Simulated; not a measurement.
The cell is a 15-atom cell of Y5ScO9 built on the B-type structure (relaxed group Cm); cell and atoms were relaxed with r2SCAN. The symmetry is Cm (No. 8, monoclinic); conventional cell a = 13.843 Å, b = 3.446 Å, c = 8.535 Å, β = 101.1°, 13.32 Å³ an atom. Y has 7 O at 2.23–2.47 Å; Y has 7 O at 2.20–2.57 Å; Y has 6 O at 2.18–2.44 Å; Y has 7 O at 2.22–2.62 Å; Sc has 6 O at 2.03–2.45 Å; O has 1 Sc at 2.07 Å and 4 Y at 2.41–2.45 Å; O has 1 Sc at 2.03 Å and 3 Y at 2.26–2.28 Å (further sites aren't listed).

```cif
data_structure
_symmetry_space_group_name_H-M 'P 1'
_symmetry_Int_Tables_number 1
_cell_length_a 7.1327
_cell_length_b 7.1327
_cell_length_c 8.5354
_cell_angle_alpha 100.815
_cell_angle_beta 100.815
_cell_angle_gamma 27.956
_cell_volume 199.73
loop_
_atom_site_label
_atom_site_type_symbol
_atom_site_fract_x
_atom_site_fract_y
_atom_site_fract_z
_atom_site_occupancy
Y1 Y 0.36715 0.36715 0.51479 1
Y2 Y 0.63714 0.63714 0.48935 1
Y3 Y 0.96467 0.96467 0.18651 1
Y4 Y 0.30948 0.30948 0.86277 1
Y5 Y 0.68379 0.68379 0.12972 1
Sc1 Sc 0.02935 0.02935 0.81377 1
O1 O 0.87956 0.87956 0.72234 1
O2 O 0.16533 0.16533 0.95548 1
O3 O 0.21450 0.21450 0.61726 1
O4 O 0.53600 0.53600 0.67633 1
O5 O 0.47450 0.47450 0.34993 1
O6 O 0.49602 0.49602 0.00027 1
O7 O 0.82043 0.82043 0.02922 1
O8 O 0.79518 0.79518 0.37341 1
O9 O 0.12688 0.12688 0.27884 1
```

4 runs of the program on this cell differ in the functional (and in the settings that go with it). Levels are in eV from each run's valence top; v1 is the last filled band, c1 the first empty one.

Run A, mean stress +2.5 GPa (compression positive):

| point | v2 | v1 | c1 | c2 |
| --- | --- | --- | --- | --- |
| Γ | -0.07 | 0.00 | 4.09 | 4.64 |
| C | -0.42 | -0.16 | 4.70 | 4.84 |
| Y₂ | -0.33 | -0.27 | 3.91 | 4.62 |

Run B, mean stress -1.1 GPa (compression positive):

| point | v2 | v1 | c1 | c2 |
| --- | --- | --- | --- | --- |
| Γ | -0.05 | 0.00 | 6.47 | 7.03 |
| C | -0.42 | -0.21 | 7.12 | 7.39 |
| Y₂ | -0.36 | -0.29 | 6.25 | 7.08 |

Run C, mean stress 0.0 GPa (compression positive):

| point | v2 | v1 | c1 | c2 |
| --- | --- | --- | --- | --- |
| Γ | -0.07 | 0.00 | 4.61 | 5.18 |
| C | -0.42 | -0.16 | 5.18 | 5.36 |
| Y₂ | -0.33 | -0.27 | 4.42 | 5.15 |

Run D, mean stress -1.1 GPa (compression positive):

| point | v2 | v1 | c1 | c2 |
| --- | --- | --- | --- | --- |
| Γ | -0.05 | 0.00 | 5.72 | 6.27 |
| C | -0.42 | -0.20 | 6.37 | 6.63 |
| Y₂ | -0.35 | -0.28 | 5.50 | 6.32 |

Question: Match the runs to PBE, r2SCAN, HSE06, PBE0.

Answer: A is PBE, B is PBE0, C is r2SCAN, D is HSE06. In order of the gap: PBE 3.91, r2SCAN 4.42, HSE06 5.50, PBE0 6.25 eV. The stress vanishes for r2SCAN, which relaxed the cell.

All values are calculated for a non-magnetic cell, which may be hypothetical.

The program warns that its thresholds are loose for a hybrid's stress.

The meshes of the hybrids are coarse, so their gaps aren't converged to the digits shown.

Wall time of the runs with 15 atoms in the input: r2SCAN single point, 21 s; PBE band structure, 25 s; HSE06 single point, 94 s; PBE0 single point, 1.7 min; PBE relaxation, 2 min; r2SCAN relaxation, 2.2 min. They ran on one NVIDIA H100 GPU, with 2 threads of AMD EPYC 7R13 (Zen 3). Each time covers all that its run computed. The hosts were shared, and the program was a development build.
